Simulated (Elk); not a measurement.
A metal with nuclear charge 41.49 (Nb–Mo)

The nuclei carry fractional charges, and the cell as many electrons: an alchemical model of alloying.

Elk 11.2.3 (with local patches), all-electron APW+lo, PBEsol, scalar-relativistic bands, R·Kmax = 7.5, lmax = 8, energies extrapolated to zero smearing, Fermi–Dirac smearing of 0.082 eV, spheres of 2.52 bohr, meshes bcc 17×17×17, fcc 16×16×16, hcp 15×15×8; all structures at 17.00 Å³/atom, hcp at c/a = 1.62. For eight real non-magnetic metals such differences agreed with a second LAPW code within 2 meV/atom on the same meshes, but the meshes themselves leave up to 10 meV/atom. N(EF) comes from the interpolated density of states. The volume was set, not relaxed.

Problem. Which structure is lowest at this volume?

Solution. bcc, 523 meV/atom below fcc:

```json
{"structure": "bcc", "E − E(bcc, no spin) (meV/atom)": "0.0", "N(EF), interpolated DOS (states/eV/atom)": "0.62"}
{"structure": "fcc", "E − E(bcc, no spin) (meV/atom)": "522.7", "N(EF), interpolated DOS (states/eV/atom)": "1.51"}
{"structure": "hcp", "E − E(bcc, no spin) (meV/atom)": "549.9", "N(EF), interpolated DOS (states/eV/atom)": "1.49"}
```

Run times: 3 timed runs behind this took 22 to 50 s of wall time each, on one thread of Arm Neoverse N1. Launch command: `OMP_NUM_THREADS=1 elk`. The hosts were shared with other jobs, which can slow a run.
